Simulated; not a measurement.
**What strain does to PbS (GeS-type puckered monolayer)**

PbS as a GeS-type puckered monolayer (no longer in that coordination), relaxed with r2SCAN in a PAW code. The sheet's in-plane cell has a = 4.217 Å, b = 4.216 Å (γ = 90.0°), and its outermost atoms lie 2.86 Å apart along the normal. Pb has 5 S at 2.66–3.00 Å; S has 5 Pb at 2.66–3.00 Å.

The axes x, y and z are those of this cell:
```
CELL_PARAMETERS angstrom
4.21695 0.00000 0.00000
0.00000 4.21588 0.00000
0.00000 0.00000 28.86704
ATOMIC_POSITIONS crystal
Pb 0.05112 0.00000 0.37867
S 0.54888 0.50000 0.37161
Pb 0.55112 0.50000 0.27952
S 0.04888 0.00000 0.28658
```
Periodic in the plane only; c spans the vacuum.

Unstrained: The PBE gap is indirect, 1.736 eV (Γ–X (0.81 of the way from Γ) to Γ–Y (0.84 of the way from Γ)), below the direct gap of 1.745 eV at Γ–Y (0.84 of the way from Γ). Least and direct gap differ so little that the kind isn't settled. The lowest empty level at Γ–X (0.81 of the way from Γ) lies only 15 meV higher, so the place of the conduction bottom isn't settled. The r2SCAN gap is indirect, 2.108 eV (Γ–X (0.81 of the way from Γ) to Γ–Y (0.84 of the way from Γ)), below the direct gap of 2.115 eV at Γ–Y (0.84 of the way from Γ). Least and direct gap differ so little that the kind isn't settled. The lowest empty level at Γ–X (0.81 of the way from Γ) lies only 16 meV higher, so the place of the conduction bottom isn't settled. With HSE06 the valence top lies at Γ–X (0.81 of the way from Γ) and the conduction bottom at Γ–Y (0.84 of the way from Γ), 2.363 eV higher; the smallest vertical gap, at Γ–Y (0.84 of the way from Γ), is 2.369 eV. Least and direct gap differ so little that the kind isn't settled. The lowest empty level at Γ–X (0.81 of the way from Γ) lies only 18 meV higher, so the place of the conduction bottom isn't settled. Meshes: PBE 6×6×1, r2SCAN 6×6×1, HSE06 4×4×1. Strains are changes of length per length, and xy shears are angles. After each strain the atoms were relaxed again with r2SCAN within the symmetry that the strain leaves, so tilts or polar shifts that break it weren't tested; points keep the names that they have in the unstrained zone. Values at 0 K without nuclear motion; spin polarisation is off, and the phase may be a hypothetical one.

Changes of the least gap in eV (an overlap counts as a negative gap):
```csv
strain,area change (%),space group,PBE,r2SCAN,HSE06,"energy rise, r2SCAN (meV/atom)"
in-plane biaxial +2.5 %,+5.1,–,+0.090,+0.070,+0.104,9.1
uniaxial +0.5 % along x,+0.5,–,-0.007,-0.009,-0.007,0.1
"xy shear, engineering strain (angle) +1.5 %",0.0,–,-0.006,-0.006,–,1.1
uniaxial -5.0 % along y,-5.0,–,-0.368,-0.439,-0.413,18.4
```

In-plane biaxial +2.5 %. HSE06: the gap goes from 2.363 to 2.467 eV (+0.104 eV); the edges go from Γ–X (0.81) → Γ–Y (0.84) to Γ–X (0.80) → Γ–X (0.84). Stress change with r2SCAN, compression positive: xx -0.94, yy -1.45 N/m.

Uniaxial +0.5 % along x, other directions held. HSE06: the gap goes from 2.363 to 2.356 eV (-0.007 eV). Stress change with r2SCAN, compression positive: xx -0.18, yy -0.10 N/m.

Xy shear, engineering strain (angle) +1.5 %. r2SCAN: the gap goes from 2.108 to 2.102 eV (-0.006 eV); the edges go from Γ–X (0.81) → Γ–Y (0.84) to (0.406, -0.003, 0) → (-0.003, 0.423, 0). Stress change with r2SCAN, compression positive: xx +0.02, yy +0.02, xy -0.52 N/m.

Uniaxial -5.0 % along y, other directions held. HSE06: the gap goes from 2.363 to 1.950 eV (-0.413 eV); the edges go from Γ–X (0.81) → Γ–Y (0.84) to Γ–X (0.80) → Γ. Stress change with r2SCAN, compression positive: xx +1.38, yy +2.69 N/m.

Spin-orbit coupling is left out; in compounds of Pb, Bi, Tl or Hg it can lower a gap by up to about 1 eV, split its edges or invert the bands.

Where an edge lies off the special points, it is a point of the mesh or the k point where a search put PBE's edge or least direct gap, reused for the other functionals, whose own edges may lie a little apart.

Coordinates of k points refer to the reciprocal vectors of the primitive cell of the runs.

The meshes of the hybrids are coarse, so their gaps aren't converged to the digits shown.

For some runs the program warns that the potential is rough where the density is thin, which bears on empty states near the vacuum.

Wall times with 4 atoms in the input: PBE single point (5 runs), 8.2 to 9.8 s each; r2SCAN single point (5 runs), 18 to 24 s each; HSE06 single point (4 runs), 6.1 to 7.3 min each. They ran on 4 threads of Arm Neoverse V1. Launch command: `dft run input.yaml --threads 4 --pin off --max-ram 5529MiB --backend cpu --events-out ev --progress --plain --runs-dir out`. This isn't a like-for-like benchmark. The hosts were shared with other jobs. The program was a development build.
